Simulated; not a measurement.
All numbers below come from DFT PBE, scalar-relativistic, plane waves, PAW. Settings: cutoff 420 eV, Γ-centred meshes spaced at most about 0.3 Å⁻¹, and about 0.25 Å⁻¹ or finer for metals (2π included), Gaussian smearing. Spin is collinear.

Temperature and zero-point effects are left out.

Compare these two cells of YF4, each relaxed at this level.

1. (parallel moments up to 0.5 μB)

```yaml
crystal:
  lattice:
    - [-2.16861, 2.16861, 4.63628]
    - [2.16861, -2.16861, 4.63628]
    - [2.16861, 2.16861, -4.63628]
  atoms:
    - { symbol: Y, position: [0.00000, 0.00000, 0.00000] }
    - { symbol: F, position: [0.50000, 0.00000, 0.50000] }
    - { symbol: F, position: [0.00000, 0.50000, 0.50000] }
    - { symbol: F, position: [0.24181, 0.24181, 0.00000] }
    - { symbol: F, position: [0.75819, 0.75819, 0.00000] }
```

2. (parallel moments up to 0.4 μB)

```yaml
crystal:
  lattice:
    - [3.83496, 0.00000, 0.00000]
    - [-1.91748, 3.32117, 0.00000]
    - [0.00000, 0.00000, 5.51930]
  atoms:
    - { symbol: Y, position: [0.00000, 0.00000, 0.00000] }
    - { symbol: F, position: [0.33333, 0.66667, 0.89260] }
    - { symbol: F, position: [0.66667, 0.33333, 0.10740] }
    - { symbol: F, position: [0.33333, 0.66667, 0.31895] }
    - { symbol: F, position: [0.66667, 0.33333, 0.68105] }
```

Task: Which is lower in energy, and by how much?

Result: Cell 1 is lower, by 233 meV/atom. Cell 1 has space group I4/mmm (No. 139), 17.4 Å³/atom and no gap on its mesh; cell 2 has space group P-3m1 (No. 164), 14.1 Å³/atom and no gap. Counting F atoms around Y (those within 1.25 times the shortest such distance or 1.15 times the sum of covalent radii; a plus sign parts nearer from farther groups), cell 1 has Y 6 and cell 2 has Y 6+6. In cell 1, Y is surrounded by 6 F at 2.17–2.24 Å; around F on a site of symmetry mmm lie 2 Y at 2.17 Å; F on a site of symmetry 4mm is surrounded by 1 Y at 2.24 Å. In cell 2, Y is surrounded by 6 F at 2.29 Å and 6 F at 2.83 Å; around F on its first site lie 3 Y at 2.29 Å, 1 F at 2.35 Å and 6 F at 2.50–2.51 Å; F on its second site is surrounded by 1 F at 2.35 Å, 3 F at 2.50 Å and 3 Y at 2.83 Å. Both come from invented guesses. The lowest form computed isn't among them: it has space group Im-3m (No. 229), 14.6 Å³/atom and lies 94 meV/atom below the best shown.

No dispersion correction is applied, so the spacing and binding between layers, chains or molecules are poorly described (I4/mmm, P-3m1), and this can change margins and order among such cells. The magnetic state reached may not be the lowest. Cells relaxed within their symmetry can be saddle points. Some types were kept out of the candidates beforehand, so the set may lack a known form.
